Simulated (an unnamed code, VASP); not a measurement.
# One calculation of Si, two programs

File INCAR:

```
ALGO = Normal
EDIFF = 1E-6
EDIFFG = -0.005
ENCUT = 600
GGA = PE
IBRION = 2
ISIF = 3
ISMEAR = -1
LASPH = True
LCHARG = False
LREAL = False
LWAVE = False
NELM = 100
NSW = 60
PREC = Accurate
SIGMA = 0.05
```

Contents of KPOINTS:

```
k-points
0
Gamma
  18 18 18
```

Contents of POSCAR:

```
Si
1.0
    0.0000000000      2.0000000000      2.0000000000
    2.0000000000      0.0000000000      2.0000000000
    2.0000000000      2.0000000000      0.0000000000
Si
1
Direct
    0.0000000000      0.0000000000      0.0000000000
```

Input for the unnamed code:

```yaml
crystal:
  lattice:
    - [0.0, 2.0, 2.0]
    - [2.0, 0.0, 2.0]
    - [2.0, 2.0, 0.0]
  atoms:
    - { symbol: Si, position: [0.0, 0.0, 0.0] }
kpoints:
  mp_grid: { grid: [18, 18, 18] }
scf:
  occupations: { method: fermi_dirac, width: 0.05 }
hamiltonian:
  xc: pbe
  pseudopotentials: { kind: paw }
output:
  forces: true
  stress: true
  write_density: true
  write_potential: true
  elf: true
  volumetric_format: npy
relax:
  f_tol: 0.005
  max_steps: 40
  cell: {}
```

Alike in both runs: task relaxation of cell and atoms; functional PBE; k mesh 18 × 18 × 18; occupations fermi-dirac, width 0.05 eV; no spin polarisation.

|  | VASP | unnamed code |
| --- | --- | --- |
| version | VASP 6.6.1 | unnamed code |
| potentials or method | VASP PAW PBE potentials, release 64 (Si) | PAW with the unnamed code's default frozen-core files, scalar-relativistic |
| plane-wave cutoff (eV) | 600 | 420 |
| valence electrons in the cell | 4 | 4 |

```tsv
	VASP	unnamed code	unnamed code less VASP
relaxed volume (Å³/atom)	14.54	14.54	+0.009
relaxed cell length with the largest relative difference (Å)	2.739	2.740	+0.0006
energy change over the relaxation (meV/atom)	-34	-34	+0.1
```

How long it took:

|  | unnamed code | VASP |
| --- | --- | --- |
| wall time | 6.7 s | not given |
| run on | 1 thread | 1 core |
| processor | Arm Neoverse V1 | Intel Xeon Platinum 8488C (Sapphire Rapids) |
| launch command | `dft run input.yaml --threads 1 --pin off --max-ram 2048MiB --backend cpu --events-out ev --progress --plain --runs-dir out` | `mpirun -np 1 vasp_std > vasp.out` |

Each time is that of a single run on a shared host, so it is rough. The unnamed code's time covers its whole relaxation, of 5 steps. The unnamed code was a development build.
